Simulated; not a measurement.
A trial form of Si3Br

Computed with an electronic-structure code, DFT PBE, scalar-relativistic, plane waves, PAW. Cutoff 420 eV, Gaussian smearing, Γ-centred meshes. Cell and atoms relax first on a coarse mesh, the cell is then made exact in the group found at 0.06 to 0.08 Å, and last on a converged mesh; the steps can't lower the symmetry of their start. No spin polarisation.

This trial cell of Si3Br was written down by chemical analogy (P-3m1, No. 164). Its size is a guess.

```cif
data_structure
_symmetry_space_group_name_H-M 'P-3m1'
_symmetry_Int_Tables_number 164
_cell_length_a 3.8500
_cell_length_b 3.8500
_cell_length_c 14.5000
_cell_angle_alpha 90.000
_cell_angle_beta 90.000
_cell_angle_gamma 120.000
_cell_volume 186.13
loop_
_atom_site_label
_atom_site_type_symbol
_atom_site_symmetry_multiplicity
_atom_site_Wyckoff_symbol
_atom_site_fract_x
_atom_site_fract_y
_atom_site_fract_z
_atom_site_occupancy
Si1 Si 2 d 0.66667 0.33333 0.24340 1
Si2 Si 2 d 0.33333 0.66667 0.18970 1
Si3 Si 2 d 0.33333 0.66667 0.02690 1
Br1 Br 2 d 0.66667 0.33333 0.39790 1
```

Energies over the elements count from the elements' standard structures at the same level, with no fitted energy shifts. The references include crystalline Br.

**Question.** Which structure results?

**Answer.** The symmetry stays P-3m1 (No. 164). The volume per atom grows by 7.4 %, from 23.3 to 25.0 Å³. The shortest distance stays 2.24 Å (Si–Br). Conventional cell: a = 3.892 Å, c = 15.232 Å. Si on its first site has 1 Br at 2.24 Å and 3 Si at 2.37 Å; around Si on its second site lie 4 Si at 2.37–2.39 Å; Si on its third site has 4 Si at 2.38–2.39 Å; Br has 1 Si at 2.24 Å.

```cif
data_structure
_symmetry_space_group_name_H-M 'P 1'
_symmetry_Int_Tables_number 1
_cell_length_a 3.8920
_cell_length_b 3.8920
_cell_length_c 15.2324
_cell_angle_alpha 90.000
_cell_angle_beta 90.000
_cell_angle_gamma 120.000
_cell_volume 199.82
loop_
_atom_site_label
_atom_site_type_symbol
_atom_site_fract_x
_atom_site_fract_y
_atom_site_fract_z
_atom_site_occupancy
Si1 Si 0.66667 0.33333 0.23279 1
Si2 Si 0.33333 0.66667 0.18265 1
Si3 Si 0.33333 0.66667 0.76721 1
Si4 Si 0.66667 0.33333 0.81735 1
Si5 Si 0.33333 0.66667 0.02598 1
Si6 Si 0.66667 0.33333 0.97402 1
Br1 Br 0.66667 0.33333 0.38008 1
Br2 Br 0.33333 0.66667 0.61992 1
```

**Question.** Give its energy and gap.

**Answer.** The energy over the elements is −0.208 eV/atom. The gap on the 12×12×2 mesh of the 8-atom cell is 0.69 eV.

A negative formation energy is needed for stability but isn't enough: competing phases decide.

The last run used Gaussian smearing of 0.02 eV. Weakly bound directions are ill-defined at this level, which has no dispersion term. Kohn–Sham gaps at this level usually fall short of measured ones. The reference form of Br is held partly by dispersion forces, which this level lacks. A later test with randomly moved atoms came back to the same energy, though modes that don't fit the test's cell weren't probed.

Of two of the runs behind this (PBE cell relaxation; inputs of 8 atoms), the shorter took 19 s of wall time and the longer 99 s, on one thread of Intel Xeon at 2.7 GHz. Launch command: `dft run input.yaml --threads 1 --pin off --max-ram 2560MiB --backend cpu --events-out ev --progress --plain --runs-dir out`. The hosts were shared, and the program was a development build.
